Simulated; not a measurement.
Computed with DFT PBE, scalar-relativistic, plane waves, PAW. All cells share a 420 eV cutoff and Γ-centred k meshes spaced at most about 0.3 Å⁻¹ (about 0.25 or finer for metals, 2π included). No spin polarisation.

Temperature and zero-point effects are left out.

Compare these two cells of CdBi₃O, each relaxed at this level.

A.

```yaml
crystal:
  lattice:
    - [5.02233, 0.00000, 0.00000]
    - [0.00000, 5.02233, 0.00000]
    - [0.00000, 0.00000, 5.02233]
  atoms:
    - { symbol: Cd, position: [0.00000, 0.00000, 0.00000] }
    - { symbol: Bi, position: [0.00000, 0.50000, 0.50000] }
    - { symbol: Bi, position: [0.50000, 0.00000, 0.50000] }
    - { symbol: Bi, position: [0.50000, 0.50000, 0.00000] }
    - { symbol: O, position: [0.50000, 0.50000, 0.50000] }
```

B.

```yaml
crystal:
  lattice:
    - [3.41396, 0.00000, 0.00000]
    - [0.00000, 3.41396, 0.00000]
    - [0.00000, 0.00000, 12.07279]
  atoms:
    - { symbol: Cd, position: [0.00000, 0.00000, 0.50000] }
    - { symbol: Bi, position: [0.00000, 0.00000, 0.74163] }
    - { symbol: Bi, position: [0.00000, 0.00000, 0.25837] }
    - { symbol: Bi, position: [0.50000, 0.50000, 0.00000] }
    - { symbol: O, position: [0.00000, 0.00000, 0.00000] }
```

Question: Which is lower in energy, and by how much?

Answer: B is lower, by 59 meV/atom. A has the antiperovskite type, space group Pm-3m (No. 221), 25.3 Å³/atom and no gap on its mesh; B has space group P4/mmm (No. 123), 28.1 Å³/atom and no gap. Counting Bi or Cd atoms around O (for each partner element, those within 1.25 times its shortest distance or 1.15 times the sum of covalent radii, where it is the nearest in units of that sum or under 1.3), A has O 6 and B has O 4. The lower one is the more open, so pressure narrows the difference. In A, Cd has 12 Bi at 3.55 Å; Bi is surrounded by 2 O at 2.51 Å, 4 Cd at 3.55 Å and 8 Bi at 3.55 Å; O has 6 Bi at 2.51 Å. In B, Cd is surrounded by 2 Bi at 2.92 Å and 4 Cd at 3.41 Å; around Bi on a site of symmetry 4mm lie 1 Cd at 2.92 Å, 1 O at 3.12 Å and 4 Bi at 3.41 Å; O has 4 Bi at 2.41 Å and 2 Bi at 3.12 Å; 1 more site not described. Both come from invented guesses.

Spin–orbit coupling, which can matter for Bi, is left out. Cells relaxed within their symmetry can be saddle points.
